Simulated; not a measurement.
## Polymorphs of GdOsS3

Theory: DFT PBE, scalar-relativistic, plane waves, PAW. All cells share a 420 eV cutoff and Γ-centred k meshes spaced at most about 0.3 Å⁻¹ (about 0.25 or finer for metals, 2π included). Spin is collinear.

Energies over the elements count from the elements' standard structures at the same level, with no fitted energy shifts.

All energies are static (0 K, no zero-point motion). Larger cells and other orderings weren't all tried, so the list isn't exhaustive. These runs have no spin–orbit coupling, which can matter for Os. The reference form of S is held partly by dispersion forces, which this level lacks. The 4f shell of Gd is treated without a Hubbard U, which places its levels poorly. Another magnetic order may lie lower.

Invented guesses were relaxed alike, and ends that match in structure, energy and magnetic state were merged. ΔE counts from the first row. Coordination counts S atoms around Gd and Os (those within 1.25 times the shortest such distance or 1.15 times the sum of covalent radii; the shortest distance is added where it is long for a bond). The ends were matched against large subsets of the Crystallography Open Database and the Materials Project, so a missing match doesn't prove that a structure is unreported.

```csv
#,reached from,type and space group,atoms,Å³/atom,coordination,ΔE (meV/atom),gap on mesh (eV),moments,in databases
1,Y3TlC type (Pm-3m),"cubic perovskite, Pm-3m (No. 221)",5,20.5,"Gd 12, Os 6",0,0.00,"parallel, 6.8 μB",no match
2,random cell,P-6m2 (No. 187),5,25.9,"Gd 2, Os 5",428,0.00,"parallel, 6.9 μB, with smaller opposite ones on Os",no match
3,random cell,P6/mmm (No. 191),5,29.5,"Gd 6, Os 12 from 3.9 Å",1310,0.00,"opposed, unequal moments (Gd -6.9, Os +2.7, S +0.1 μB)",no match
```

The lowest: Space group Pm-3m (No. 221), cubic, a = 4.681 Å. Around Gd lie 12 S at 3.31 Å; Os has 6 S at 2.34 Å; around S lie 2 Os at 2.34 Å, 4 Gd at 3.31 Å and 8 S at 3.31 Å. Its energy over the elements is −0.45 eV/atom. It lies below the elements, which doesn't yet make it stable against other compounds or structures. An observed structure of this formula, if there is one, may be missing.

```yaml
crystal:
  lattice:
    - [4.68101, 0.00000, 0.00000]
    - [0.00000, 4.68101, 0.00000]
    - [0.00000, 0.00000, 4.68101]
  atoms:
    - { symbol: Gd, position: [0.00000, 0.00000, 0.00000] }
    - { symbol: Os, position: [0.50000, 0.50000, 0.50000] }
    - { symbol: S, position: [0.00000, 0.50000, 0.50000] }
    - { symbol: S, position: [0.50000, 0.50000, 0.00000] }
    - { symbol: S, position: [0.50000, 0.00000, 0.50000] }
```

The second: Space group P-6m2 (No. 187), hexagonal, a = 3.933 Å, c = 9.661 Å. Around Gd lie 2 S at 2.49 Å; around S on a site of symmetry 3m lie 1 Os at 2.34 Å and 1 Gd at 2.49 Å; around S on a site of symmetry -6m2 lie 3 Os at 2.27 Å; Os has 5 S at 2.27–2.34 Å. Counting S atoms around Gd and Os, the first has Gd 12, Os 6 and the second has Gd 2, Os 5. Cells relaxed within their symmetry can be saddle points. Some structure types and database cells were kept out of the candidates from the start, so a known form may be missing.
